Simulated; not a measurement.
Theory: DFT PBE, scalar-relativistic, plane waves, PAW. Settings: cutoff 420 eV, Γ-centred meshes spaced at most about 0.3 Å⁻¹, and about 0.25 Å⁻¹ or finer for metals (2π included), Gaussian smearing. No spin polarisation in the final relaxations.

Temperature and zero-point effects are left out.

Two forms of ZnCd3O4 were relaxed alike.

A.

Space group Pm-3m (No. 221). a = 4.683 Å, b = 4.683 Å, c = 4.683 Å, α = 90.00°, β = 90.00°, γ = 90.00°
| atom | site | symmetry | x | y | z |
| --- | --- | --- | --- | --- | --- |
| Zn | 1b | m-3m | 0.5000 | 0.5000 | 0.5000 |
| Cd | 3d | 4/mm.m | 0.5000 | 0.0000 | 0.0000 |
| O | 3c | 4/mm.m | 0.0000 | 0.5000 | 0.5000 |
| O | 1a | m-3m | 0.0000 | 0.0000 | 0.0000 |

B.

Space group P4/mmm (No. 123). a = 3.325 Å, b = 3.325 Å, c = 9.269 Å, α = 90.00°, β = 90.00°, γ = 90.00°
```tsv
atom	site	symmetry	x	y	z
Zn	1c	4/mmm	0.5000	0.5000	0.0000
Cd	2g	4mm	0.0000	0.0000	0.7585
Cd	1d	4/mmm	0.5000	0.5000	0.5000
O	1a	4/mmm	0.0000	0.0000	0.0000
O	2h	4mm	0.5000	0.5000	0.2319
O	1b	4/mmm	0.0000	0.0000	0.5000
```

Question: Which arrangement of the elements on these sites is preferred, and by what margin?

Answer: B is lower, by 20 meV/atom. The two share one framework of sites and differ in which element sits where. A has Zn and Cd ordered on rock salt sites, space group Pm-3m (No. 221), 12.8 Å³/atom and no gap on its mesh; B has Zn and Cd ordered on rock salt sites, space group P4/mmm (No. 123), 12.8 Å³/atom and no gap. Counting O atoms around Cd and Zn (those within 1.25 times the shortest such distance or 1.15 times the sum of covalent radii, 1.27 where that leaves under three; a plus sign parts nearer from farther groups; the shortest distance is added where it exceeds 1.18 times the sum of covalent radii), A has Zn 6 from 2.3 Å, Cd 6 and B has Zn 2+4, Cd 6. In A, Zn is surrounded by 6 O at 2.34 Å; around Cd lie 6 O at 2.34 Å; O on a site of symmetry 4/mmm has 2 Zn at 2.34 Å and 4 Cd at 2.34 Å; 1 more site not described. In B, Zn has 2 O at 2.15 Å and 4 O at 2.35 Å; Cd on a site of symmetry 4mm has 6 O at 2.24–2.40 Å; O on a site of symmetry 4/mmm is surrounded by 2 Cd at 2.24 Å and 4 Zn at 2.35 Å; 3 more sites not described. Both come from invented guesses. A third cell relaxed alike, in P-43m, lies 59 meV/atom below the lower of the two.

The zero gap of Pm-3m, P4/mmm may come from the functional, which often closes small gaps. Cells relaxed within their symmetry can be saddle points.

Timing: 3 of the runs behind this (PBE cell relaxation; inputs of 8 atoms) took 54 s to 3.2 min of wall time each, on one thread of Intel Xeon at 2.5 GHz (Skylake/Cascade Lake). Launch command: `dft run input.yaml --threads 1 --pin off --max-ram 2560MiB --backend cpu --events-out ev --progress --plain --runs-dir out`. The hosts were shared, and the program was a development build.
